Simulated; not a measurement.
Method: DFT PBE, scalar-relativistic, plane waves, PAW, and for the lanthanide a 4f-in-core norm-conserving potential. All cells share a 690 eV cutoff and Γ-centred k meshes spaced at most about 0.3 Å⁻¹ (about 0.25 or finer for metals, 2π included). No spin polarisation.

Each guess is relaxed in cell and atoms at zero pressure, on a coarse mesh first where it starts far from rest and then on a converged one. The steps can't lower the symmetry of the start, but it can rise. Energies are static (0 K, no zero-point motion).

Two unrelaxed guesses for HoAuCl4:

A.

```
Ho Au Cl
1.0
     0.00000    4.31044    4.31044
     4.31044    0.00000    4.31044
     4.31044    4.31044    0.00000
Ho Au Cl
1 1 4
Direct
  0.75000 0.75000 0.75000
  0.00000 0.00000 0.00000
  0.87497 0.37501 0.37501
  0.37501 0.37501 0.37501
  0.37501 0.87497 0.37501
  0.37501 0.37501 0.87497
```

B.

```
Ho Au Cl
1.0
     5.07483    0.00000    0.00000
    -2.53741    4.39493    0.00000
     0.00000    0.00000    7.62518
Ho Au Cl
1 1 4
Direct
  0.00000 0.00000 0.50000
  0.00000 0.00000 0.00000
  0.33333 0.66667 0.76996
  0.33333 0.66667 0.23004
  0.66667 0.33333 0.23004
  0.66667 0.33333 0.76996
```

Question: Which guess leads to the lower structure, and by how much?

Answer: B ends lower, by 0.44 eV/atom. A: F-43m at 26.7 Å³/atom → F-43m at 22.2 Å³/atom; B: P6/mmm at 28.3 Å³/atom → P6/mmm at 22.0 Å³/atom. Counting Cl atoms around Au and Ho (those within 1.25 times the shortest such distance or 1.15 times the sum of covalent radii, 1.27 where that leaves under three; the shortest distance is added where it exceeds 1.18 times the sum of covalent radii), the end of A has Ho 12, Au 12 from 3.4 Å and the end of B has Ho 12, Au 12 from 3.3 Å. End of A. Conventional cell: a = 8.105 Å. Around Ho lie 12 Cl at 3.36 Å and 4 Au at 3.51 Å; Au is surrounded by 12 Cl at 3.36 Å and 4 Ho at 3.51 Å; Cl has 6 Cl at 2.86–2.87 Å, 3 Au at 3.36 Å and 3 Ho at 3.36 Å. End of B. Conventional cell: a = 4.841 Å, c = 6.496 Å. Ho has 12 Cl at 3.18 Å and 2 Au at 3.25 Å; around Au lie 2 Ho at 3.25 Å and 12 Cl at 3.29 Å; Cl has 3 Cl at 2.80 Å, 1 Cl at 3.02 Å, 3 Ho at 3.18 Å, 3 Au at 3.29 Å and 1 Cl at 3.47 Å.

Ends held by symmetry can be saddle points. Neither end is the lowest form computed: that has space group P4/mmm (No. 123) and lies 0.48 eV/atom below the better end. These runs have no spin–orbit coupling, which can matter for Au. Some candidate types were left out of the draw beforehand, so a known form may be missing.

The lanthanide is trivalent by construction, without f bands, f moments or other valences.
